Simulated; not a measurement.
Level of theory: DFT PBE, scalar-relativistic, plane waves, PAW. Settings: cutoff 420 eV, Γ-centred meshes spaced at most about 0.3 Å⁻¹, and about 0.25 Å⁻¹ or finer for metals (2π included), Gaussian smearing. No spin polarisation.

Temperature and zero-point effects are left out.

Two relaxed structures of Al3B2W:

1.

Space group Cm (No. 8). a = 9.279 Å, b = 3.237 Å, c = 6.260 Å, α = 90.00°, β = 129.42°, γ = 90.00°
| atom | site | symmetry | x | y | z |
| --- | --- | --- | --- | --- | --- |
| Al | 2a | m | 0.0821 | 0.5000 | 0.8481 |
| Al | 2a | m | 0.9234 | 0.5000 | 0.1548 |
| Al | 2a | m | 0.1796 | 0.0000 | 0.5901 |
| B | 2a | m | 0.3822 | 0.5000 | 0.8423 |
| B | 2a | m | 0.6092 | 0.5000 | 0.1511 |
| W | 2a | m | 0.8235 | 0.0000 | 0.4136 |

2.

Space group P3m1 (No. 156). a = 2.973 Å, b = 2.973 Å, c = 9.917 Å, α = 90.00°, β = 90.00°, γ = 120.00°
| atom | site | symmetry | x | y | z |
| --- | --- | --- | --- | --- | --- |
| Al | 1a | 3m. | 0.0000 | 0.0000 | 0.8247 |
| Al | 1b | 3m. | 0.3333 | 0.6667 | 0.3834 |
| Al | 1c | 3m. | 0.6667 | 0.3333 | 0.6077 |
| B | 1b | 3m. | 0.3333 | 0.6667 | 0.9973 |
| B | 1c | 3m. | 0.6667 | 0.3333 | 0.0024 |
| W | 1a | 3m. | 0.0000 | 0.0000 | 0.1645 |

Question: Which is lower in energy, and by how much?

Answer: Cell 1 is lower, by 18 meV/atom. Cell 1 has space group Cm (No. 8), 12.1 Å³/atom and no gap on its mesh; cell 2 has space group P3m1 (No. 156), 12.7 Å³/atom and no gap. Counting B atoms around Al and W (those within 1.25 times the shortest such distance or 1.15 times the sum of covalent radii, 1.27 where that leaves under three; a plus sign parts nearer from farther groups; the shortest distance is added where it exceeds 1.18 times the sum of covalent radii; a slash parts the counts of unlike sites), cell 1 has Al 3/4+1, W 3 and cell 2 has Al 4 from 3.8 Å/4 from 3.9 Å/6 from 2.4 Å, W 6. Cell 1 holds B–B pairs (shortest 1.73 Å); cell 2 holds B–B nets (shortest 1.72 Å). The denser one is the lower, and pressure would at first widen the difference. In cell 1, around Al on its first site lie 4 B at 2.38–2.44 Å, 3 W at 2.73–2.74 Å, 1 B at 2.81 Å and 8 Al at 2.81–3.24 Å; B on its first site is surrounded by 1 B at 1.73 Å, 2 Al at 2.21 Å, 1 W at 2.37 Å and 4 Al at 2.38–2.44 Å; W is surrounded by 3 B at 2.26–2.37 Å, 9 Al at 2.73–2.96 Å and 2 W at 3.24 Å; 3 more sites not described. In cell 2, around Al on its first site lie 6 B at 2.42–2.46 Å, 3 Al at 2.75 Å and 6 Al at 2.97 Å; B on its first site has 3 B at 1.72 Å, 3 W at 2.39 Å and 3 Al at 2.42 Å; W is surrounded by 6 B at 2.35–2.39 Å, 3 Al at 2.77 Å and 6 W at 2.97 Å; 3 more sites not described. Both come from invented guesses.

For metals, differences of a few meV/atom aren't resolved. These runs have no spin–orbit coupling, which can matter for W. Cells relaxed within their symmetry can be saddle points.
